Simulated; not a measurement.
The calculation used DFT PBE, scalar-relativistic, plane waves, PAW. Settings: cutoff 420 eV, Γ-centred meshes spaced at most about 0.3 Å⁻¹, and about 0.25 Å⁻¹ or finer for metals (2π included), Gaussian smearing. No spin polarisation.

Temperature and zero-point effects are left out.

Question: Which of these relaxed structures of Ga₂TeS₅ is the lowest in energy?
A.

```xyz
16
Lattice="2.5600 -6.1457 0.0000 2.5600 6.1457 0.0000 0.0000 0.0000 12.0634" Properties=species:S:1:pos:R:3 pbc="T T T"
Ga    2.5600   -4.2457    0.5911
Ga    2.5600   -4.2457    5.4406
Ga    2.5600    4.2457    6.6228
Ga    2.5600    4.2457   11.4723
Te    2.5600    3.7172    3.0158
Te    2.5600   -3.7172    9.0475
S     2.5600    5.5798    1.3633
S     2.5600    5.5798    4.6684
S     2.5600   -5.5798    7.3950
S     2.5600   -5.5798   10.7001
S     2.5600   -2.1898   11.4502
S     2.5600   -2.1898    6.6449
S     2.5600    2.1898    0.6132
S     2.5600    2.1898    5.4185
S     2.5600   -3.3736    3.0158
S     2.5600    3.3736    9.0475
```

B.

```xyz
8
Lattice="-4.1210 4.1210 3.1141 4.1210 -4.1210 3.1141 4.1210 4.1210 -3.1141" Properties=species:S:1:pos:R:3 pbc="T T T"
Ga    4.1210    0.0000    1.5838
Ga    0.0000    4.1210    1.5838
Te    0.0000    0.0000    6.0189
S     0.9173    5.5732    0.0241
S     1.4522    3.2037    3.1382
S     2.6687    0.9173    0.0241
S     3.2037   -1.4522    3.1382
S     0.0000    0.0000    3.7966
```

C.

```xyz
8
Lattice="-4.0458 4.0458 2.8643 4.0458 -4.0458 2.8643 4.0458 4.0458 -2.8643" Properties=species:S:1:pos:R:3 pbc="T T T"
Ga    4.0458    0.0000    1.4322
Ga    0.0000    4.0458    1.4322
Te    0.0000    0.0000    0.0000
S     5.5321    1.0279    0.0000
S     3.0179    1.4864    2.8643
S     1.0279    2.5594    0.0000
S    -1.4864    3.0179    2.8643
S     0.0000    0.0000    2.8643
```

Answer: B. The next of these, C, lies 132 meV/atom higher. Forms: B I4; C I4/m; A Cmcm. Counting S atoms around Ga and Te (those within 1.25 times the shortest such distance or 1.15 times the sum of covalent radii, 1.27 where that leaves under three; a plus sign parts nearer from farther groups): B has Ga 4, Te 1+4; C has Ga 4, Te 6; A has Ga 6, Te 2+4. All come from invented guesses. The lowest form computed isn't among them: it has space group P3m1 (No. 156), 25.1 Å³/atom and lies 15 meV/atom below the best shown.

For metals, differences of a few meV/atom aren't resolved. These runs have no spin–orbit coupling, which can matter for Te. Cells relaxed within their symmetry can be saddle points. Some structure types and database cells were kept out of the candidates from the start, so a known form may be missing.
